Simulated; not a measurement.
Optical constants of RbNaLiN

Level of theory: DFT PBEsol, scalar-relativistic, plane waves, PAW. Plane waves to 420 eV; Γ-centred k mesh 12×12×12; Fermi-Dirac smearing of 0.15 eV. No spin polarisation.

Equilibrium structure at this level:
```xyz
4
Lattice="5.0600 0.0000 0.0000 -2.5300 4.3821 0.0000 0.0000 0.0000 3.8423" Properties=species:S:1:pos:R:3 pbc="T T T"
Rb    0.0000    0.0000    0.0000
Na    0.0000    2.9214    0.0000
Li    2.5300    1.4607    1.9212
N     2.5300    1.4607    0.0000
```

The cell was built by swapping an element in a database structure (itself possibly hypothetical) and relaxing; it need not be the stable form of this composition. In a metal these results depend on the k mesh and the smearing.

Independent-particle response (no local fields, no excitons) on a 15×15×18 mesh, broadened by 0.1 eV; the Drude term is undamped and its weight carries the smearing above, which sets much of it in a semimetal. The run couldn't bound its error over part or most of this range, so small peaks and near ties are unsure. Light polarised along z. ε₁ lacks the small share of bands above those solved.

(1) Tabulate ε₁ and ε₂ against photon energy.

(2) Where is the highest local maximum of ε₂ between 0.3 and 12 eV?

Results:

(1)
```
E (eV)       ε₁     ε₂
   0.1  -204.46   0.13
   0.4    -4.73   0.35
   0.7     5.42   0.52
   1.0     8.98   5.70
   1.3     5.62   5.85
   1.6     6.17   5.42
   1.9     6.60   7.86
   2.2     3.14   9.13
   2.5    -2.18  11.75
   2.8    -1.91   2.37
   3.1    -0.37   2.06
   3.4     1.06   2.07
   3.7     1.30   2.44
   4.0     0.28   4.62
   4.3    -0.20   1.89
   4.6     1.00   1.77
   4.9    -0.45   3.55
   5.2    -0.58   1.46
   5.5     0.11   1.13
   5.8    -0.13   1.12
   6.1     0.42   0.70
   6.4     0.57   0.86
   6.7     0.67   0.73
   7.0     0.55   0.67
   7.3     0.90   0.48
   7.6     0.97   0.76
   7.9     0.90   0.63
   8.2     1.08   0.52
   8.5     1.01   0.68
   8.8     1.19   0.52
   9.1     1.32   0.72
   9.4     1.03   1.17
   9.7     0.79   0.33
  10.0     1.10   0.29
  10.3     1.20   0.30
  10.6     1.37   0.14
  10.9     1.75   0.23
  11.2     2.02   0.46
  11.5     1.95   1.27
  11.8     1.73   0.94
```

(2) At 2.5 eV, where ε₂ = 11.7.

Run time: the PBEsol single point behind this (4 atoms in its input) took 3.1 min on one thread (processor not recorded). The program was a development build.
